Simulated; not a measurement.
Input and command of a calculation (plane waves; scalar-relativistic PAW potentials unless the input names others):

```yaml
crystal:
  lattice:
    - [2.7639532089, 0.0, 0.0]
    - [-1.3819766045, 2.3936536938, 0.0]
    - [0.0, 0.0, 41.5337335135]
  atoms:
    - { symbol: Ni, position: [0.0, 0.0, 0.4466991079], spin: 1.01 }
    - { symbol: O, position: [0.3333333333, 0.6666666667, 0.4732944561], spin: 0.39 }
    - { symbol: O, position: [0.3333333333, 0.6666666667, 0.4199393065], spin: 0.39 }
    - { symbol: Ni, position: [0.3333333333, 0.6666666667, 0.5533008921], spin: 1.01 }
    - { symbol: O, position: [0.0, 0.0, 0.5800606935], spin: 0.39 }
    - { symbol: O, position: [0.0, 0.0, 0.5267055439], spin: 0.39 }
  periodic: [true, true, false]
basis:
  ecutwfc: 420
kpoints:
  mp_grid: { grid: [18, 18, 1] }
hamiltonian:
  xc: pbe
  dispersion: d3bj
scf:
  occupations: { method: methfessel_paxton, width: 0.025 }
  algorithm: density_mixing
output:
  forces: true
  eigenvalues: true
  stress: true
magnetization:
  spin_polarized: true
```

```bash
dft run input.yaml --threads 2 --pin off --max-ram 5120MiB --backend cpu --events-out ev --progress --plain --runs-dir out
```

Abridged log:
```
Basis set: ecut = 420 eV, 5377 PW (Γ), exchange–correlation on 40×40×576 points (8 copies of the dense FFT grid, shifted against one another)
Bands: 39, of which v1, the nominal top of the filled ones, is band 30 counted from 1 (29 counted from 0)
Symmetry: 12 space group operations
k-points: 37 of 324
SCF iter   1: F=—  HF=-13934.145418 eV  |F-HF|=—  |Δ(HF+E_count)|=         —  Δρ=3.48e-2 (↑2.18e-2 ↓3.48e-2) dr2=5.56e0  dr2_m=4.81e-1  M=3.526 μB ∫|m|=3.540 μB  β_m=0.30  ethr=3.10e-3  ⟨swp⟩=14.4  Hψ=19033  notcnv=0
Mixer restart at iter 1: flushing history
spin=Collinear: LDOS preconditioning applied to the charge; magnetization (m = ρ↑ − ρ↓) channel mixes plain (no charge-response kernel on spin).
SCF iter   2: F=—  HF=-13937.336045 eV  |F-HF|=—  |Δ(HF+E_count)|=    3.19e0  Δρ=1.90e-2 (↑1.48e-2 ↓1.90e-2) dr2=2.18e0  dr2_m=8.50e-2  M=3.195 μB ∫|m|=3.214 μB  β_m=0.47  ethr=3.10e-3  ⟨swp⟩=3.4  Hψ=5382  notcnv=0  defer=276
SCF iter   3: F=—  HF=-13940.114368 eV  |F-HF|=—  |Δ(HF+E_count)|=    2.78e0  Δρ=9.64e-3 (↑9.64e-3 ↓6.72e-3) dr2=1.86e-1  dr2_m=1.21e-1  M=2.709 μB ∫|m|=2.745 μB  β_m=0.73  ethr=3.10e-3  ⟨swp⟩=3.5  Hψ=5903  notcnv=0  defer=276
SCF iter   4: F=—  HF=-13940.293774 eV  |F-HF|=—  |Δ(HF+E_count)|=         —  Δρ=1.66e-2 (↑1.66e-2 ↓1.45e-2) dr2=2.53e-2  dr2_m=5.97e-1  M=1.654 μB ∫|m|=1.868 μB  β_m=0.73  ethr=3.10e-4  ⟨swp⟩=3.4  Hψ=6342  notcnv=0  defer=282
Mixer restart at iter 4: flushing history
SCF iter   5: F=—  HF=-13940.282223 eV  |F-HF|=—  |Δ(HF+E_count)|=   1.16e-2  Δρ=1.03e-2 (↑7.40e-3 ↓1.03e-2) dr2=2.14e-2  dr2_m=1.92e-1  M=1.442 μB ∫|m|=1.899 μB  β_m=0.87  ethr=4.22e-5  ⟨swp⟩=3.6  Hψ=6993  notcnv=0  defer=282
SCF iter   6: F=—  HF=-13940.323020 eV  |F-HF|=—  |Δ(HF+E_count)|=   4.08e-2  Δρ=5.31e-3 (↑4.73e-3 ↓5.31e-3) dr2=1.37e-1  dr2_m=4.09e-3  M=1.280 μB ∫|m|=2.048 μB  β_m=0.69  ethr=3.57e-5  ⟨swp⟩=3.7  Hψ=7070  notcnv=0  defer=282
SCF iter   7: F=—  HF=-13940.277462 eV  |F-HF|=—  |Δ(HF+E_count)|=   4.56e-2  Δρ=1.24e-3 (↑1.17e-3 ↓1.24e-3) dr2=5.19e-4  dr2_m=3.36e-3  M=1.252 μB ∫|m|=2.084 μB  β_m=0.85  ethr=3.57e-5  ⟨swp⟩=3.0  Hψ=7158  notcnv=0  defer=310
SCF iter   8: F=—  HF=-13940.278175 eV  |F-HF|=—  |Δ(HF+E_count)|=   7.13e-4  Δρ=5.69e-4 (↑5.69e-4 ↓5.64e-4) dr2=7.62e-4  dr2_m=6.12e-4  M=1.237 μB ∫|m|=2.131 μB  β_m=0.76  ethr=8.64e-7  ⟨swp⟩=3.9  Hψ=7981  notcnv=0  defer=310
   ...
SCF iter  10: F=—  HF=-13940.277436 eV  |F-HF|=—  |Δ(HF+E_count)|=         —  Δρ=2.48e-4 (↑1.85e-4 ↓2.48e-4) dr2=4.50e-5  dr2_m=1.08e-4  M=1.239 μB ∫|m|=2.150 μB  β_m=0.77  ethr=2.07e-8  ⟨swp⟩=3.4  Hψ=6706  notcnv=0  defer=310
Mixer restart at iter 10: flushing history
iteration 10: the input's own smearing fills from here on; a Gaussian of 0.025 eV has filled iterations ahead of it
SCF iter  11: F=—  HF=-13940.277447 eV  |F-HF|=—  |Δ(HF+E_count)|=   1.02e-5  S|Δr|=    0.00e0  Δρ=1.15e-4 (↑1.15e-4 ↓1.05e-4) dr2=2.01e-5  dr2_m=2.84e-5  M=1.242 μB ∫|m|=2.149 μB  β_m=0.88  ethr=2.07e-8  ⟨swp⟩=2.7  Hψ=4704  notcnv=0  defer=310
SCF iter  12: F=—  HF=-13940.277460 eV  |F-HF|=—  |Δ(HF+E_count)|=   1.36e-5  S|Δr|=    0.00e0  Δρ=1.01e-4 (↑5.25e-5 ↓1.01e-4) dr2=2.83e-5  dr2_m=1.27e-5  M=1.244 μB ∫|m|=2.148 μB  β_m=0.94  ethr=2.07e-8  ⟨swp⟩=2.8  Hψ=4737  notcnv=0  defer=310
SCF iter  13: F=—  HF=-13940.277468 eV  |F-HF|=—  |Δ(HF+E_count)|=   7.89e-6  S|Δr|=    0.00e0  Δρ=2.89e-5 (↑2.89e-5 ↓2.04e-5) dr2=2.36e-6  dr2_m=9.04e-7  M=1.247 μB ∫|m|=2.146 μB  β_m=0.97  ethr=2.07e-8  ⟨swp⟩=2.9  Hψ=4726  notcnv=0  defer=310
SCF iter  14: F=—  HF=-13940.277467 eV  |F-HF|=—  |Δ(HF+E_count)|=   1.28e-6  S|Δr|=    0.00e0  Δρ=2.51e-5 (↑1.54e-5 ↓2.51e-5) dr2=1.46e-6  dr2_m=5.58e-7  M=1.247 μB ∫|m|=2.145 μB  β_m=0.99  ethr=3.93e-9  ⟨swp⟩=3.5  Hψ=5740  notcnv=0  defer=310
SCF iter  15: F=—  HF=-13940.277469 eV  |F-HF|=—  |Δ(HF+E_count)|=   2.57e-6  S|Δr|=    0.00e0  Δρ=5.57e-6 (↑4.77e-6 ↓5.57e-6) dr2=7.37e-8  dr2_m=3.89e-8  M=1.248 μB ∫|m|=2.144 μB  β_m=0.97  ethr=1.67e-10  ⟨swp⟩=19.1  Hψ=21651  notcnv=0
SCF iter  16: F=—  HF=-13940.277470 eV  |F-HF|=—  |Δ(HF+E_count)|=   2.09e-7  S|Δr|=    0.00e0  Δρ=4.46e-6 (↑3.05e-6 ↓4.46e-6) dr2=7.65e-8  dr2_m=5.76e-9  M=1.248 μB ∫|m|=2.144 μB  β_m=0.83  ethr=1.23e-10  ⟨swp⟩=10.0  Hψ=13650  notcnv=0
SCF iter  17: F=-13940.277470 eV  HF=-13940.277470 eV  |F-HF|=2.29e-9  |Δ(HF+E_count)|=   1.84e-8  S|Δr|=    0.00e0  Δρ=7.96e-7 (↑7.90e-7 ↓7.96e-7) dr2=3.36e-9  dr2_m=7.55e-10  M=1.248 μB ∫|m|=2.144 μB  ethr=1.23e-10  ⟨swp⟩=7.9  Hψ=10816  notcnv=0
SCF 1 converged in 17 iterations: F = -13940.277470 eV  dr2 = 3.36e-9
this state was not tested for a lower state beside it, because cold or Methfessel-Paxton smearing, or corrected tetrahedra, fill the levels in a way that the test cannot read (fill_not_monotonic; see scf.lower_state_search)
SCF converged after 17 iterations
Magnetization: 1.2478 μB (30.6239 up, 29.3761 down)
Absolute magnetization: 2.2266 μB (∫|ρ↑−ρ↓|, with the PAW one-centre terms)
Spin contamination: 0.3710 ħ² per cell (⟨S²⟩ above its minimum at these occupations)
Per-site moments (μB) at R_I (Å): [(0.33375047, 0.80057199), (-0.16899653, 0.80057199), (0.41682268, 0.80217894), (0.33375047, 0.80057199), (0.41682268, 0.80217894), (-0.16899653, 0.80057199)]
Free energy (F): -13940.277470 eV
Harris-Foulkes:  -13940.277470 eV  (|F-HF|=2.29e-9)
Internal energy: -13940.277564 eV  (E = F + TS)
E sigma→0 (E₀):  -13940.277493 eV
Entropy (-TS):   0.000094 eV (0.016 meV/atom)
Fermi energy:    -7.547236 eV
  E_disp       = -0.806144  (pairwise vdW)
--- Forces (eV/Å), atoms counted from 1 ---
  atom   1  Ni     0.00000000     0.00000000     0.06481132
  atom   2  O      0.00000000     0.00000000    -0.02317209
  atom   3  O      0.00000000     0.00000000    -0.01276724
  atom   4  Ni     0.00000000     0.00000000    -0.06481132
  atom   5  O      0.00000000     0.00000000     0.01276724
  atom   6  O      0.00000000     0.00000000     0.02317209
--- 2D stress c σ (N/m, compression-positive) ---
        0.649711       0.000000       0.000000
        0.000000       0.649711       0.000000
        0.000000       0.000000       0.000000
  P = ½ c Tr σ = 0.6497 N/m
  ° read free of the cell's end (the report's vacuum.weakly_bound_levels)
```

Apart from outputs, empty bands and the relaxation, which only the reference makes, the input differs from a reference run on usual settings in scf.algorithm: not typed → "density_mixing"; scf.occupations.method: "gaussian" → "methfessel_paxton"; scf.occupations.width: 0.1 → 0.025. The reference, at the same geometry, ended its own course with largest force 0.006 eV/Å, no gap on the mesh. This run converged in 17 SCF iterations with an energy at zero smearing 0.18 meV/atom below the reference's, largest force 0.065 eV/Å, no gap on the mesh.

Moments start parallel, and another magnetic order may lie lower. No Hubbard U is used, which oxides and halides of open 3d shells often need for their gap.

The run took 24 s on 2 threads of Intel(R) Xeon(R) 6975P-C (Granite Rapids), with other jobs on the host, peak memory 0.95 GiB.